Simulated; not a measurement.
The cell is an ordered 4-atom cell of Ba2SeS on the rocksalt lattice (P4/mmm); cell and atoms were relaxed with r2SCAN. The symmetry is P4/mmm (No. 123, tetragonal); conventional cell a = 4.624 Å, c = 6.541 Å, 34.97 Å³ an atom. S is surrounded by 6 Ba at 3.27 Å; Ba is surrounded by 4 Se at 3.27 Å and 2 S at 3.27 Å; Se is surrounded by 6 Ba at 3.27 Å; Ba is surrounded by 4 S at 3.27 Å and 2 Se at 3.27 Å.

3 runs of a PAW code on this cell differ in the functional (and in the settings that go with it). Levels are in eV from each run's valence top; v1 is the last filled band, c1 the first empty one.

Run A, mean stress -0.3 GPa (compression positive):
```tsv
point	v4	v3	v2	v1	c1	c2
Γ	-0.23	-0.02	0.00	0.00	3.64	4.87
X	-1.07	-1.01	-0.56	-0.53	5.92	6.17
M	-0.26	-0.22	-0.22	-0.17	3.64	3.64
Z	-0.26	-0.26	-0.16	-0.16	4.21	4.48
```

Run B, mean stress 0.0 GPa (compression positive):
```tsv
point	v4	v3	v2	v1	c1	c2
Γ	-0.17	-0.01	0.00	0.00	2.46	3.92
X	-0.98	-0.87	-0.48	-0.45	4.65	4.88
M	-0.19	-0.17	-0.17	-0.15	2.47	2.47
Z	-0.19	-0.19	-0.15	-0.15	3.03	3.24
```

Run C, mean stress +0.1 GPa (compression positive):
```tsv
point	v4	v3	v2	v1	c1	c2
Γ	-0.17	-0.01	0.00	0.00	2.10	3.29
X	-0.98	-0.88	-0.48	-0.46	4.22	4.45
M	-0.19	-0.17	-0.17	-0.15	2.11	2.11
Z	-0.19	-0.19	-0.15	-0.15	2.63	2.87
```

**Question.** Match the runs to PBE, r2SCAN, PBE0.

**Answer.** A is PBE0, B is r2SCAN, C is PBE. In order of the gap: PBE 2.10, r2SCAN 2.46, PBE0 3.64 eV.

All values are calculated for a non-magnetic cell, which may be hypothetical.

The runs are scalar-relativistic, without spin-orbit coupling.

The stress of a hybrid is loosely converged in these runs.

The meshes of the hybrids are coarse, so their gaps aren't converged to the digits shown.

Wall times with 4 atoms in the input: PBE band structure, 8.2 s; r2SCAN single point, 12 s; PBE relaxation, 15 s; r2SCAN relaxation, 31 s; PBE0 single point, 2.5 min. They ran on 2 threads (processor not recorded). Each time covers all that its run computed. The program was a development build.
